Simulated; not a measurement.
## Sb2O5: the change of pressure and energy above lowest point with volume per atom

All results are calculated (development build). Equation of state of a cubic crystal from periodic Kohn-Sham density functional theory without spin; pressure corrected for the finite basis.

Cell of the first row (space group Pn-3m, No. 224):
```
cell vectors (Å)
   5.2928     0.0000     0.0000
   0.0000     5.2928     0.0000
   0.0000     0.0000     5.2928
atoms (fractions of the cell vectors)
Sb  0.00000  0.00000  0.00000
Sb  0.50000  0.50000  0.00000
Sb  0.50000  0.00000  0.50000
Sb  0.00000  0.50000  0.50000
O   0.50000  0.00000  0.00000
O   0.00000  0.50000  0.00000
O   0.00000  0.00000  0.50000
O   0.50000  0.50000  0.50000
O   0.75000  0.75000  0.25000
O   0.75000  0.25000  0.75000
O   0.25000  0.75000  0.75000
O   0.75000  0.25000  0.25000
O   0.25000  0.75000  0.25000
O   0.25000  0.25000  0.75000
```

Settings of every row: formula Sb2O5; structure type cubic X2O5; functional PBE; spin treatment none; k mesh 20x20x20; occupation method fermi-dirac; occupation width 0.061225619 eV; wave cutoff 420 eV; datasets soft-1 PAW; density cutoff ratio 4.

Limits: a cubic model structure, not a phase known at ambient conditions.

| row | volume per atom (Å³) | pressure (GPa) | energy above lowest point (meV/atom) |
| --- | --- | --- | --- |
| 1 | 10.591 | ? | ? |
| 2 | 10.816 | 5.63 | 7.61 |
| 3 | 11.041 | 2.652 | 1.82 |
| 4 | 11.267 | -0.011 | 0 |
| 5 | 11.492 | -2.392 | 1.72 |
| 6 | 11.717 | -4.523 | 6.61 |
| 7 | 11.943 | -6.432 | 14.34 |

Question: what pressure and energy above lowest point should row 1 give?

Worked fit of pressure. Take u = (V_r/V)^(2/3) − 1 with V_r = 11.38 Å³ an atom, which is twice the finite (Eulerian) strain; such expansions in the strain, on which the Birch-Murnaghan equation of state is built, carry the rest volume and the bulk modulus. The shown rows have u = 0.03447, 0.02037, 0.00668, -0.00651, -0.01927, -0.03168. Least squares give pressure = −1.2427 + 180.721 × u + 537.19 × u² GPa; a straight line predicts inner rows, each left out in turn, worse (root mean square 0.23 against 0.008 GPa). The rows lie off it by 0.005, -0.009, 0.001, 0.004, 0.003, -0.003 (root mean square 0.0048 GPa). The pressure vanishes at u = 0.0067, or V = 11.27 Å³ an atom, and there the bulk modulus at fixed shape and fractions is B = −V dP/dV = (2/3)(1 + u) dP/du = 126 GPa. The withheld row has u = 0.04907, so the fit gives −1.2427 + 180.721 × (0.04907) + 537.19 × (0.04907)² = 8.919 GPa.

The calculation gave 8.964 GPa. The fit lies 0.045 GPa (0.29 % of the column's range) below it; its largest miss of a shown row is 0.009 GPa. This row lies beyond the range of the fit.

Worked fit of energy above lowest point. Take u = (V_r/V)^(2/3) − 1 with V_r = 11.38 Å³ an atom, which is twice the finite (Eulerian) strain; such expansions in the strain, on which the Birch-Murnaghan equation of state is built, carry the rest volume and the bulk modulus. The shown rows have u = 0.03447, 0.02037, 0.00668, -0.00651, -0.01927, -0.03168. Least squares give energy above lowest point = 0.447 − 132.85 × u + 9761.1 × u² + 3513 × u³ meV/atom; a parabola predicts inner rows, each left out in turn, worse (root mean square 0.041 against 0.0068 meV/atom). All shown rows lie on it to the printed digit. Its lowest point lies at u = 0.0068, or V = 11.27 Å³ an atom, and the curvature there gives the bulk modulus at fixed shape and fractions, B = (4/9)(1 + u)² E″(u)/V = 126 GPa. The withheld row has u = 0.04907, so the fit gives 0.447 − 132.85 × (0.04907) + 9761.1 × (0.04907)² + 3513 × (0.04907)³ = 17.85 meV/atom.

The calculation gave 17.83 meV/atom. The fit lies 0.02 meV/atom (0.11 % of the column's range) above it; its largest miss of a shown row is 0.00 meV/atom. This row lies beyond the range of the fit.
